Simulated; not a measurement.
# A trial form of ZnSe7

The calculation used an electronic-structure code, DFT PBE, scalar-relativistic, plane waves, PAW. Cutoff 420 eV, Gaussian smearing, Γ-centred meshes. Cell and atoms relax first on a coarse mesh, the cell is then made exact in the group found at 0.06 to 0.08 Å, and last on a converged mesh; the steps can't lower the symmetry of their start. No spin polarisation.

The cell of ZnSe7 is invented: random cell by space group and Wyckoff sites (Cmmm, No. 65). Lengths were set from tabulated atomic sizes, so they are only a guess.

```
CELL_PARAMETERS angstrom
4.16325 -4.30482 0.00000
4.16325 4.30482 0.00000
0.00000 0.00000 7.32685
ATOMIC_POSITIONS crystal
Zn 0.50000 0.50000 0.00000
Se 0.69515 0.30485 0.50000
Se 0.30485 0.69515 0.50000
Se 0.00000 0.50000 0.17944
Se 0.50000 0.00000 0.82056
Se 0.00000 0.50000 0.82056
Se 0.50000 0.00000 0.17944
Se 0.00000 0.00000 0.00000
```

Formation energies are uncorrected and refer to the elements' standard structures at the same level.

Question: Where does the relaxation end?

Answer: The symmetry stays Cmmm (No. 65). The volume per atom shrinks by 31.0 %, from 32.8 to 22.7 Å³. The shortest distance goes from 2.63 Å (Se–Se) to 2.65 Å (Se–Se). The end is written in a standard setting, so origin, axes and order of atoms can differ from the start's. Conventional cell: a = 7.114 Å, b = 7.266 Å, c = 7.016 Å. Zn has 8 Se at 2.98 Å and 4 Se at 3.56–3.63 Å; Se on a site of symmetry m2m has 4 Se at 2.65 Å, 3 Se at 3.43–3.56 Å and 3 Se at 3.84–3.90 Å; Se on a site of symmetry 2 is surrounded by 2 Se at 2.65 Å, 2 Zn at 2.98 Å and 3 Se at 2.98–3.09 Å; around Se on a site of symmetry mmm lie 8 Se at 2.98 Å, 4 Zn at 3.56–3.63 Å and 4 Se at 3.90 Å.

```cif
data_structure
_symmetry_space_group_name_H-M 'Cmmm'
_symmetry_Int_Tables_number 65
_cell_length_a 7.1142
_cell_length_b 7.2664
_cell_length_c 7.0156
_cell_angle_alpha 90.000
_cell_angle_beta 90.000
_cell_angle_gamma 90.000
_cell_volume 362.67
loop_
_atom_site_label
_atom_site_type_symbol
_atom_site_symmetry_multiplicity
_atom_site_Wyckoff_symbol
_atom_site_fract_x
_atom_site_fract_y
_atom_site_fract_z
_atom_site_occupancy
Zn1 Zn 2 b 0.50000 0.00000 0.00000 1
Se1 Se 4 j 0.50000 0.26432 0.50000 1
Se2 Se 8 m 0.25000 0.25000 0.22046 1
Se3 Se 2 a 0.00000 0.00000 0.00000 1
```

Question: Give its energy and gap.

Answer:

| Property | Result |
| --- | --- |
| Formation energy | +0.25 eV/atom |
| Gap on the 6×6×6 mesh of the 8-atom cell | 0 eV (a metal) |

It can't be a ground state, since the elements alone are lower.

The last run used Gaussian smearing of 0.10 eV. The reference form of Se is held partly by dispersion forces, which this level lacks. Symmetry constrained the relaxation, so the result can be a saddle point. Another cell of the same search, in P3m1, lies 239 meV/atom lower, so this cell isn't the stable form at this level.

Cost: 4 of the runs behind this (PBE cell relaxation; inputs of 8 atoms) took 1.8 to 4.7 min of wall time each, on one thread of Intel Xeon Platinum 8375C (Ice Lake). Launch command: `dft run input.yaml --threads 1 --pin off --max-ram 2560MiB --backend cpu --events-out ev --progress --plain --runs-dir out`. The hosts were shared, so the times are rough. The program was a development build.
